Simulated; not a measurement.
Input

```yaml
crystal:
  lattice:
    - [0.0, 3.1523051106, 3.1523051106]
    - [3.1523051106, 0.0, 3.1523051106]
    - [3.1523051106, 3.1523051106, 0.0]
  atoms:
    - { symbol: Zr, position: [0.125, 0.125, 0.125] }
    - { symbol: Zr, position: [0.875, 0.875, 0.875] }
hamiltonian:
  xc: pbesol
  pseudopotentials:
    kind: paw
    paw:
      Zr: "pseudopotentials/Zr.paw"
basis:
  ecutwfc: 420
  fft_grid_basis: typed
kpoints:
  mp_grid: { grid: [10, 10, 10], shift: [0, 0, 0] }
magnetization:
  spin_polarized: false
scf:
  occupations: { method: fermi_dirac, width: 0.1 }
  lower_state_search: "off"
output:
  stress: true
```

Terminal output

```
Warning: the record states the generating functional pbe (its physics header spells it `PBE`), which answers neither for hamiltonian.xc's functional nor for the pbesol family's — results may be inconsistent (PPs are generated against a specific XC)
Engine: dft, aarch64-unknown-linux-gnu
Pseudopotentials: kind: paw
Pseudopotential: Zr, paw, valence charge 12, recommended cutoff 420 eV (normal) 
Functional definition: PBEsol
  exchange = pbesol_x
  correlation = pbesol_c
Crystal: 2 atoms, lattice volume = 62.649 Å³
Basis set: ecut = 420 eV, 1243 PW (Γ)
Bands: 16, of which v1, the nominal top of the filled ones, is band 12 counted from 1 (11 counted from 0)
Symmetry: 48 space group operations
Space group: Fd-3m (ITA 227), of the structure as read, at distance tolerance 4.0e-5 Å
k-points: 47 of 1000
Non-local potential: Zr, projectors of the file, l = 0: 3, l = 1: 2, l = 2: 2, l = 3: 2
PAW form: soft (Blöchl's): semilocal exchange-correlation on the pseudo side does not see the compensation charge
PAW frozen core: Zr, regenerated for the run's functional, and the local potential with it (the file was generated under x = pbe(κ = 0.804, μ = 0.2195149727645171), c = pbe(β = 0.06672455060314922))
PAW one-centre angular grid: Zr, 590 points (default); XC on 64 Gauss nodes
Initial density: superposition of atomic densities (neutral atoms: chi_scale 0, normalization atom), corrected by the library's trained network
Initial wavefunctions: pseudopotential atomic-orbital guess
Functional: x = pbesol(κ = 0.804, μ = 0.12345679012345678), c = pbesol(β = 0.046)
SCF iter   1: F=—  HF=-8252.429588 eV  |F-HF|=—  |Δ(HF+E_count)|=         —  Δρ=8.66e-3  dr2=4.58e-2  ethr=1.77e-3  ⟨swp⟩=4.5  Hψ=3187  notcnv=0
SCF iter   2: F=—  HF=-8252.424742 eV  |F-HF|=—  |Δ(HF+E_count)|=   4.85e-3  Δρ=4.53e-3  dr2=1.32e-2  ethr=1.91e-4  ⟨swp⟩=1.0  Hψ=1128  notcnv=0
SCF iter   3: F=—  HF=-8252.422370 eV  |F-HF|=—  |Δ(HF+E_count)|=   2.37e-3  Δρ=5.29e-4  dr2=2.31e-4  ethr=5.50e-5  ⟨swp⟩=2.0  Hψ=949  notcnv=0
SCF iter   4: F=—  HF=-8252.422345 eV  |F-HF|=—  |Δ(HF+E_count)|=   2.46e-5  Δρ=1.27e-4  dr2=1.08e-5  ethr=9.61e-7  ⟨swp⟩=2.0  Hψ=1343  notcnv=0
SCF iter   5: F=—  HF=-8252.422348 eV  |F-HF|=—  |Δ(HF+E_count)|=   2.95e-6  Δρ=5.00e-5  dr2=2.28e-6  ethr=4.49e-8  ⟨swp⟩=2.0  Hψ=1248  notcnv=0
SCF iter   6: F=-8252.422348 eV  HF=-8252.422348 eV  |F-HF|=1.60e-8  |Δ(HF+E_count)|=   2.48e-7  Δρ=8.88e-6  dr2=2.76e-8  ethr=4.17e-10  ⟨swp⟩=2.8  Hψ=2976  notcnv=0
SCF 1 converged in 6 iterations: F = -8252.422348 eV  dr2 = 2.76e-8
SCF converged after 6 iterations
Free energy (F): -8252.422348 eV
Harris-Foulkes:  -8252.422348 eV  (|F-HF|=1.60e-8)
Internal energy: -8252.261657 eV  (E = F + TS)
E sigma→0 (E₀):  -8252.342003 eV
Entropy (-TS):   -0.160691 eV (-80.346 meV/atom)
Fermi energy:    9.078057 eV
--- Per-component energies (eV) ---
  E_band       = -305.063219
  E_kinetic    = 665.500185
  E_local      = -1796.106698  (includes V_loc(G=0)·N_el)
  E_nonlocal   = 171.023264
  E_hartree    = 598.200689
  E_xc         = -317.249006
  E_vxc        = -376.063060  (∫ρ·V_xc dr)
  E_paw        = -5802.275619  (= ΣΔE_a)
  E_vpaw       = -165.817573  (= ΣTr[D̂ρ^β])
  E_aug_tail   = 0.000049  (compensation charges beyond the density's cutoff)
  E_ewald      = -1771.685962
  E_core_change = 0.331441  (= ΣΔE_core)
  E_smearing   = -0.160691  (= −TS)
  E_closure    = 0.000000  (closes the sum)
  Σ components = -8252.422348   (vs F -8252.422348, Δ=0.00e0)
--- Stress (GPa, compression-positive) ---
       -2.612101       0.000000      -0.000000
       -0.000000      -2.612101      -0.000000
       -0.000000      -0.000000      -2.612101
  P = ⅓ Tr σ = -2.6121 GPa (-26.121 kbar)
```

Time and hardware: the PBEsol equation of state behind this (2 atoms in its input) needed 1.4 s of wall time on 2 threads of Arm Neoverse V1. The host was shared, and the program was a development build.
